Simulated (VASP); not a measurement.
# Mn (P6/mmm) in VASP: further runs

One crystal, Mn, is run at these levels: PBEsol; tasks: single point, relaxation of cell and atoms.

All numbers are computed with VASP 6.6.1; they aren't measurements. Logs are shortened: lines on timing, memory, paths and dates and some standing lists are left out, and cuts for length are marked.

## 1. Starting point

Symmetry: P6/mmm, No. 191, hexagonal system. The conventional cell has a = 3.616 Å, b = 3.616 Å, c = 2.353 Å, α = 90.00°, β = 90.00°, γ = 120.00°. Around Mn (site symmetry -6m2) lie 5 Mn at 2.09 to 2.35 Å.

The cell was built by a generator and needn't be a form met in nature.

## 2. Single point, PBEsol

The input, INCAR:

```
PREC = Accurate ; ENCUT = 520
EDIFF = 1E-7 ; ISMEAR = 0
SIGMA = 0.1 ; LREAL = F
LASPH = T ; NELM = 100
ALGO = Normal ; ISIF = 2
LWAVE = F ; LCHARG = T
GGA = PS ; LELF = T
LVHAR = T ; NBANDS = 34
```

The input, KPOINTS:

```
regular mesh
0
Gamma
  6 6 4
```

The input, POSCAR:

```
Mn
1.0
    3.6155022466      0.0000000000      0.0000000000
   -1.8077511233      3.1311167930      0.0000000000
    0.0000000000      0.0000000000      4.7055386461
Mn
4
Direct
    0.3333333333      0.6666666667      0.4999671578
    0.6666666667      0.3333333333      0.9999671578
    0.6666666667      0.3333333333      0.5000328422
    0.3333333333      0.6666666667      0.0000328422
```

Potentials or basis: VASP PAW PBE potentials, release 64 (Mn_pv).

Started as:

```
$ cat potpaw_PBE.64/Mn_pv/POTCAR > POTCAR
$ mpirun -np 1 vasp_std > vasp.out
```

OUTCAR:

```text
PREC = Accurate
   ENCUT = 520
   EDIFF = 1E-7
   ISMEAR = 0
   LREAL = F
   LASPH = T
   NELM = 100
   ISIF = 2
   GGA = PS

 ion  position               nearest neighbor table
   1  0.333  0.667  0.500-   3 2.09   3 2.09   3 2.09   4 2.35   4 2.35   2 3.15   2 3.15   2 3.15
                             2 3.15   2 3.15   2 3.15
   2  0.667  0.333  1.000-   4 2.09   4 2.09   4 2.09   3 2.35   3 2.35   1 3.15   1 3.15   1 3.15
                             1 3.15   1 3.15   1 3.15
   3  0.667  0.333  0.500-   1 2.09   1 2.09   1 2.09   2 2.35   2 2.35   4 3.15   4 3.15   4 3.15
                             4 3.15   4 3.15   4 3.15
   4  0.333  0.667  0.000-   2 2.09   2 2.09   2 2.09   1 2.35   1 2.35   3 3.15   3 3.15   3 3.15
                             3 3.15   3 3.15   3 3.15

  LATTYP: Found a hexagonal cell.
 ALAT       =     3.6155022466
 C/A-ratio  =     1.3014896203

  Lattice vectors:

 A1 = (   3.6155022466,   0.0000000000,   0.0000000000)
 A2 = (  -1.8077511233,   3.1311167930,   0.0000000000)
 A3 = (   0.0000000000,   0.0000000000,   4.7055386461)

Analysis of symmetry for initial positions (statically):
=====================================================================
 Subroutine PRICEL returns:
 Original cell was already a primitive cell.

 Routine SETGRP: Setting up the symmetry group for a
 hexagonal supercell.

 Subroutine GETGRP returns: Found 24 space group operations
 (whereof 12 operations were pure point group operations)
 out of a pool of 24 trial point group operations.

The static configuration has the point symmetry D_3d.
 The point group associated with its full space group is D_6h.

Analysis of symmetry for dynamics (positions and initial velocities):
=====================================================================
 Subroutine PRICEL returns:
 Original cell was already a primitive cell.

 Routine SETGRP: Setting up the symmetry group for a
 hexagonal supercell.

 Subroutine GETGRP returns: Found 24 space group operations
 (whereof 12 operations were pure point group operations)
 out of a pool of 24 trial point group operations.

The dynamic configuration has the point symmetry D_3d.
 The point group associated with its full space group is D_6h.

 Subroutine INISYM returns: Found 24 space group operations
 (whereof 12 operations are pure point group operations),
 and found     1 'primitive' translations

----------------------------------------------------------------------------------------

                                     Primitive cell

  volume of cell :      53.2693

  direct lattice vectors                    reciprocal lattice vectors
     3.615502247  0.000000000  0.000000000     0.276586746  0.159687432  0.000000000
    -1.807751123  3.131116793  0.000000000     0.000000000  0.319374864  0.000000000
     0.000000000  0.000000000  4.705538646     0.000000000  0.000000000  0.212515522

  length of vectors
     3.615502247  3.615502247  4.705538646     0.319374864  0.319374864  0.212515522

  position of ions in fractional coordinates (direct lattice)
     0.333333333  0.666666667  0.499967158
     0.666666667  0.333333333  0.999967158
     0.666666667  0.333333333  0.500032842
     0.333333333  0.666666667  0.000032842

  ion indices of the primitive-cell ions
   primitive index   ion index
                 1           1
                 2           2
                 3           3
                 4           4

----------------------------------------------------------------------------------------

 KPOINTS: regular mesh

Automatic generation of k-mesh.
 Grid dimensions read from file:
 generate k-points for:    6    6    4

 Generating k-lattice:

  Cartesian coordinates                     Fractional coordinates (reciprocal lattice)
     0.046097791  0.026614572  0.000000000     0.166666667  0.000000000  0.000000000
     0.000000000  0.053229144  0.000000000     0.000000000  0.166666667  0.000000000
     0.000000000  0.000000000  0.053128880     0.000000000  0.000000000  0.250000000

  Length of vectors
     0.053229144  0.053229144  0.053128880

  Shift w.r.t. Gamma in fractional coordinates (k-lattice)
     0.000000000  0.000000000  0.000000000

 Subroutine IBZKPT returns following result:
 ===========================================

 Found     21 irreducible k-points:

 Following reciprocal coordinates:
            Coordinates               Weight
  0.000000  0.000000  0.000000      1.000000
  0.166667  0.000000  0.000000      6.000000
  0.333333  0.000000  0.000000      6.000000
  0.500000  0.000000  0.000000      3.000000
  0.166667  0.166667  0.000000      6.000000
  0.333333  0.166667  0.000000     12.000000
[... 13 lines left out ...]
  0.333333  0.166667  0.500000     12.000000
  0.333333  0.333333  0.500000      2.000000
   k-points           NKPTS =     21   k-points in BZ     NKDIM =     21   number of bands    NBANDS=     34
   number of dos      NEDOS =    301   number of ions     NIONS =      4
   total plane-waves  NPLWV =  28224
   dimension x,y,z NGX =    28 NGY =   28 NGZ =   36
   dimension x,y,z NGXF=    56 NGYF=   56 NGZF=   72
   ions per type =               4
   NGX,Y,Z   is equivalent  to a cutoff of  12.87, 12.87, 12.72 a.u.
   NGXF,Y,Z  is equivalent  to a cutoff of  25.75, 25.75, 25.44 a.u.
 SYSTEM =  unknown system
   PREC   = accura    normal or accurate (medium, high low for compatibility)
   ISTART =      0    job   : 0-new  1-cont  2-samecut
   ICHARG =      2    charge: 1-file 2-atom 10-const
   ISPIN  =      1    spin polarized calculation?
   LNONCOLLINEAR =      F non collinear calculations
   LSORBIT =      F    spin-orbit coupling
   LASPH  =      T    aspherical Exc in radial PAW
   ENCUT  =  520.0 eV  38.22 Ry    6.18 a.u.   6.72  6.72  8.75*2*pi/ulx,y,z
   NELM   =    100;   NELMIN=  2; NELMDL= -5     # of ELM steps
   EDIFF  = 0.1E-06   stopping-criterion for ELM
   LREAL  =      F    real-space projection
   EDIFFG = 0.1E-05   stopping-criterion for IOM
   NSW    =      0    number of steps for IOM
   IBRION =     -1    ionic relax: 0-MD 1-quasi-New 2-CG
   NFREE  =      0    steps in history (QN), initial steepest desc. (CG)
   ISIF   =      2    stress and relaxation
   ISYM   =      2    0-nonsym 1-usesym 2-fastsym
   POTIM  = 0.5000    time-step for ionic-motion
   TEBEG  =    0.0;   TEEND  =   0.0 temperature during run
   PSTRESS=    0.0 pullay stress
   NELECT =      52.0000    total number of electrons
   NUPDOWN=      -1.0000    fix difference up-down
   EMIN   =  10.00;   EMAX   =-10.00  energy-range for DOS
   EFERMI =   0.00;   METHOD = LEGACY
   ISMEAR =     0;   SIGMA  =   0.10  broadening in eV -4-tet -1-fermi 0-gaus
   EFERMI_NEDOS =   21; number of points for ismear=-14 and -15
   IALGO  =     38    algorithm
   IMIX   =      4    mixing-type and parameters
     AMIX     =   0.40;   BMIX     =  1.00
     AMIX_MAG =   1.60;   BMIX_MAG =  1.00
  volume/ion in A,a.u.               =      13.32        89.87
  Fermi-wavevector in a.u.,A,eV,Ry     =   1.623991  3.068897 35.883267  2.637346
  Thomas-Fermi vector in A             =   2.717350
   LORBIT       =      0    0 simple, 1 ext, 2 COOP (PROOUT), +10 PAW based schemes
   GGA     = PS    functional components
   LHFCALC =     F    Hartree Fock is set to
   AEXX    =    0.0000 exact exchange contribution
   IVDW    =     0    specifies the selected vdW correction
   LEPSILON=     F    determine dielectric tensor
   LRPA    =     F    only Hartree local field effects (RPA)
 non-spin polarized calculation
 Gauss-broadening in eV      SIGMA  =   0.10
  energy-cutoff  :      520.00
  volume of cell :       53.27
 maximum number of plane-waves:      1451
 NGX is ok and might be reduce to    28
   NGX = 13   NGY = 13   NGZ = 17

 number of electron      51.9999948 magnetization

 Free energy of the ion-electron system (eV)
  ---------------------------------------------------
  ext. energy  EPLUGINS =         0.00000000
  ---------------------------------------------------
  free energy    TOTEN  =       -34.44360868 eV

  energy without entropy =      -34.41398601  energy(sigma->0) =      -34.42879735

 E-fermi :   7.7662     XC(G=0): -12.5947

 val. band max:        7.7650217251   @ k =   0.1667   0.1667   0.5000
 cond. band min:       7.8142127642   @ k =   0.3333   0.3333   0.2500
 fundamental gap:      0.0491910391
 Fermi energy:         7.7661922350

 k-point     1 :       0.0000    0.0000    0.0000
  band No.  band energies     occupation
      1     -40.7789      2.00000
      2     -40.7789      2.00000
      3     -40.6916      2.00000
      4     -40.6916      2.00000
      5     -40.6492      2.00000
      6     -40.2646      2.00000
[... 26 lines left out ...]
     33       9.3587      0.00000
     34      10.7478      0.00000

 k-point     2 :       0.1667    0.0000    0.0000
  band No.  band energies     occupation
      1     -40.8074      2.00000
      2     -40.7241      2.00000
      3     -40.7186      2.00000
      4     -40.6375      2.00000
      5     -40.6266      2.00000
      6     -40.2874      2.00000
[... 26 lines left out ...]
     33       9.4341      0.00000
     34      10.6954      0.00000

 k-point     3 :       0.3333    0.0000    0.0000
  band No.  band energies     occupation
      1     -40.8604      2.00000
      2     -40.7691      2.00000
      3     -40.5917      2.00000
      4     -40.5682      2.00000
      5     -40.5066      2.00000
      6     -40.3462      2.00000
[... 26 lines left out ...]
     33      10.5567      0.00000
     34      11.0876      0.00000
[... 593 lines left out ...]
 k-point    20 :       0.3333    0.1667    0.5000
  band No.  band energies     occupation
      1     -40.8628      2.00000
      2     -40.8628      2.00000
      3     -40.4038      2.00000
      4     -40.4038      2.00000
      5     -40.1964      2.00000
      6     -40.1964      2.00000
[... 26 lines left out ...]
     33       9.7615      0.00000
     34       9.7615      0.00000

 k-point    21 :       0.3333    0.3333    0.5000
  band No.  band energies     occupation
      1     -40.8943      2.00000
      2     -40.8943      2.00000
      3     -40.1696      2.00000
      4     -40.1696      2.00000
      5     -40.1695      2.00000
      6     -40.1695      2.00000
[... 26 lines left out ...]
     33      10.5398      0.00000
     34      10.5455      0.00000

------------------------ aborting loop because EDIFF is reached ----------------------------------------

  FORCE on cell =-STRESS in cart. coord.  units (eV):
  Direction    XX          YY          ZZ          XY          YZ          ZX
  --------------------------------------------------------------------------------------
  -------------------------------------------------------------------------------------
  Total        0.3951572      0.3951572      0.0388256      0.0000000     -0.0000000      0.0000000
  in kB       11.8851097     11.8851097      1.1677538      0.0000000     -0.0000000      0.0000000
  external PRESSURE =       8.3126577 kB  Pullay stress =       0.0000000 kB

 VOLUME and BASIS-vectors are now :
 -----------------------------------------------------------------------------
  energy-cutoff  :      520.00
  volume of cell :       53.27
      direct lattice vectors                 reciprocal lattice vectors
     3.615502247  0.000000000  0.000000000     0.276586746  0.159687432  0.000000000
    -1.807751123  3.131116793  0.000000000     0.000000000  0.319374864  0.000000000
     0.000000000  0.000000000  4.705538646     0.000000000  0.000000000  0.212515522

 POSITION                                       TOTAL-FORCE (eV/Angst)
 -----------------------------------------------------------------------------------
     -0.00000      2.08741      2.35261        -0.000000      0.000000      0.000933
      1.80775      1.04371      4.70538         0.000000      0.000000      0.000933
      1.80775      1.04371      2.35292         0.000000     -0.000000     -0.000933
     -0.00000      2.08741      0.00015        -0.000000     -0.000000     -0.000933
 -----------------------------------------------------------------------------------
    total drift:                                0.000000      0.000000     -0.000000

  FREE ENERGIE OF THE ION-ELECTRON SYSTEM (eV)
  ---------------------------------------------------
  free  energy   TOTEN  =       -34.4436086795 eV

  energy  without entropy=      -34.4139860118  energy(sigma->0) =      -34.42879735
```

It took 31 s on 1 thread of AMD EPYC 7R13 (Zen 3), shared host; peak memory 0.14 GiB.

What came out:

```
Free energy            : -34.4436 eV
Pressure               : 0.8 GPa
Band gap on the k mesh : none (metal or under the smearing width)
```

Stress tensor (GPa, compression positive):
```
1.19 0.00 0.00
0.00 1.19 0.00
0.00 0.00 0.12
```

Caveat: the PAW data sets were made with another functional, which shifts forces and pressure a little; the run has no spin polarisation. Spin polarisation is off, so any magnetic state and its effect on volume and gap are missing.

## 3. Relaxation of cell and atoms, PBEsol

This run uses another cell than the first one, of 13.25 Å³/atom, 0.995 times its volume.

The input, INCAR:

```
PREC = Accurate
ENCUT = 600
EDIFF = 1E-6
ISMEAR = 0
SIGMA = 0.1
LREAL = F
LASPH = T
NELM = 100
ALGO = Fast
ISIF = 3
LWAVE = F
LCHARG = F
GGA = PS
IBRION = 2
NSW = 90
EDIFFG = -0.04
```

The input, KPOINTS:

```
Automatic mesh
0
Gamma
  6 6 4
```

The input, POSCAR:

```
Mn
1.0
    3.3348014867      0.0000000000      0.0000000000
   -1.6674007433      2.8880228040      0.0000000000
    0.0000000000      0.0000000000      5.5024224530
Mn
4
Direct
    0.3333333333      0.6666666667      0.4375000000
    0.6666666667      0.3333333333      0.9375000000
    0.6666666667      0.3333333333      0.5625000000
    0.3333333333      0.6666666667      0.0625000000
```

Potentials or basis: VASP PAW PBE potentials, release 64 (Mn_pv).

Started as:

```
$ cat potpaw_PBE.64/Mn_pv/POTCAR > POTCAR
$ mpirun -np 1 vasp_std > vasp.out
```

Run time: 2.6 min. Hardware: 1 thread of AMD EPYC 7R13 (Zen 3), shared host; peak memory 0.17 GiB.

It converged, with:

* Free energy: -33.0542 eV
* Relaxed volume: 14.54 Å³/atom
* Relaxed cell: a = 3.446 Å, b = 3.446 Å, c = 5.655 Å, α = 90.00°, β = 90.00°, γ = 120.00°
* Space group after relaxing (to 0.05 Å): P6_3/mmc (No. 194)
* Energy gained by relaxing: 70.5 meV/atom
* Ionic steps: 5
* Pressure after relaxing: 0.0 GPa
* Largest force after relaxing: 0.004 eV/Å
* Band gap on the k mesh: none (metal or under the smearing width)

Forces in eV/Å, atoms in the order of the input:
```
Mn   0.000  0.000  0.004
Mn   0.000  0.000  0.004
Mn   0.000  0.000 -0.004
Mn   0.000  0.000 -0.004
```

Stress tensor (GPa, compression positive):
```
-0.03  0.00  0.00
 0.00 -0.03  0.00
 0.00  0.00  0.04
```

The path:
| step | energy change (eV) | largest force (eV/Å) | pressure (GPa) | volume (Å³) |
| --- | --- | --- | --- | --- |
| 1 | 0.0000 | 0.2296 | 18.51 | 52.99 |
| 2 | 0.1503 | 0.0809 | -15.16 | 65.62 |
| 3 | -0.2816 | 0.0505 | 0.17 | 58.09 |
| 4 | -0.2816 | 0.0462 | -0.08 | 58.19 |
| 5 | -0.2819 | 0.0039 | -0.01 | 58.17 |

Final structure:
```
CELL_PARAMETERS angstrom
3.44649 0.00000 0.00000
-1.72324 2.98475 0.00000
0.00000 0.00000 5.65493
ATOMIC_POSITIONS crystal
Mn 0.33333 0.66667 0.43621
Mn 0.66667 0.33333 0.93621
Mn 0.66667 0.33333 0.56379
Mn 0.33333 0.66667 0.06379
```

Levels at points of the mesh, in eV from the Fermi level:
| k point | band 24 | band 25 | band 26 | band 27 | band 28 | band 29 |
| --- | --- | --- | --- | --- | --- | --- |
| (0.00, 0.00, 0.00) | -1.42 | -0.54 | 0.13 | 0.13 | 0.44 | 0.85 |
| (0.50, 0.00, 0.00) | -0.72 | -0.22 | -0.17 | 0.14 | 0.95 | 1.04 |
| (0.00, 0.00, 0.50) | -1.64 | -0.56 | -0.56 | 0.65 | 0.65 | 0.65 |
| (0.50, 0.00, 0.50) | -1.34 | -0.60 | -0.60 | 0.72 | 0.72 | 1.78 |

Caveat: the k mesh is coarse (spacing up to 0.36 Å⁻¹), so the values aren't converged; the PAW data sets were made with another functional, which shifts forces and pressure a little; the run has no spin polarisation. Spin polarisation is off, so any magnetic state and its effect on volume and gap are missing.
